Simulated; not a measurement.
Computed with DFT PBE, scalar-relativistic, plane waves, PAW. All cells share a 420 eV cutoff and Γ-centred k meshes spaced at most about 0.3 Å⁻¹ (about 0.25 or finer for metals, 2π included). No spin polarisation.

All energies are static (0 K, no zero-point motion).

Two relaxed structures of Al₃B₂As:

1.

```cif
data_structure
_symmetry_space_group_name_H-M 'Cmmm'
_symmetry_Int_Tables_number 65
_cell_length_a 3.3609
_cell_length_b 13.6075
_cell_length_c 3.8191
_cell_angle_alpha 90.000
_cell_angle_beta 90.000
_cell_angle_gamma 90.000
_cell_volume 174.66
loop_
_atom_site_label
_atom_site_type_symbol
_atom_site_symmetry_multiplicity
_atom_site_Wyckoff_symbol
_atom_site_fract_x
_atom_site_fract_y
_atom_site_fract_z
_atom_site_occupancy
Al1 Al 4 i 0.00000 0.83826 0.00000 1
Al2 Al 2 d 0.00000 0.00000 0.50000 1
B1 B 4 f 0.75000 0.75000 0.50000 1
As1 As 2 b 0.50000 0.00000 0.00000 1
```

2.

```cif
data_structure
_symmetry_space_group_name_H-M 'C2'
_symmetry_Int_Tables_number 5
_cell_length_a 10.9549
_cell_length_b 3.8691
_cell_length_c 3.8815
_cell_angle_alpha 90.000
_cell_angle_beta 92.778
_cell_angle_gamma 90.000
_cell_volume 164.33
loop_
_atom_site_label
_atom_site_type_symbol
_atom_site_symmetry_multiplicity
_atom_site_Wyckoff_symbol
_atom_site_fract_x
_atom_site_fract_y
_atom_site_fract_z
_atom_site_occupancy
Al1 Al 4 c 0.24522 0.58245 0.75384 1
Al2 Al 2 b 0.00000 0.30378 0.50000 1
B1 B 4 c 0.14809 0.57974 0.24619 1
As1 As 2 a 0.00000 0.87173 0.00000 1
```

**Question.** Which form is favoured at zero pressure, and by what margin per atom?

**Answer.** Cell 2 is lower, by 251 meV/atom. Cell 1 has space group Cmmm (No. 65), 14.6 Å³/atom and no gap on its mesh; cell 2 has space group C2 (No. 5), 13.7 Å³/atom and a gap of 0.56 eV. Counting Al or B atoms around As (for each partner element, those within 1.25 times its shortest distance or 1.15 times the sum of covalent radii, where it is the nearest in units of that sum or under 1.3; a plus sign parts groups by distance over the sum of covalent radii), cell 1 has As 8 and cell 2 has As 4+6. Cell 1 holds B–B chains (shortest 1.68 Å); in cell 2 the shortest B–B distance is 3.49 Å. The denser one is the lower, and pressure would at first widen the difference. Even the lower one lies +0.08 eV/atom against the reference forms of the elements (uncorrected), so neither is stable at this level. In cell 1, around Al on a site of symmetry m2m lie 4 B at 2.41 Å, 2 As at 2.77 Å and 4 Al at 2.91–2.93 Å; around B lie 2 B at 1.68 Å and 4 Al at 2.41 Å; around As lie 4 Al at 2.54 Å and 4 Al at 2.77 Å; 1 more site not described. In cell 2, Al on a site of symmetry 1 is surrounded by 4 B at 2.19–2.27 Å; B has 1 As at 2.16 Å and 5 Al at 2.19–2.27 Å; around As lie 2 B at 2.16 Å, 2 Al at 2.56 Å and 6 Al at 2.93–3.10 Å; 1 more site not described. Origin: cell 1, invented; cell 2, invented, then shaken at random and relaxed again.

Kohn–Sham gaps at this level usually fall short of measured ones. Cells relaxed within their symmetry can be saddle points.
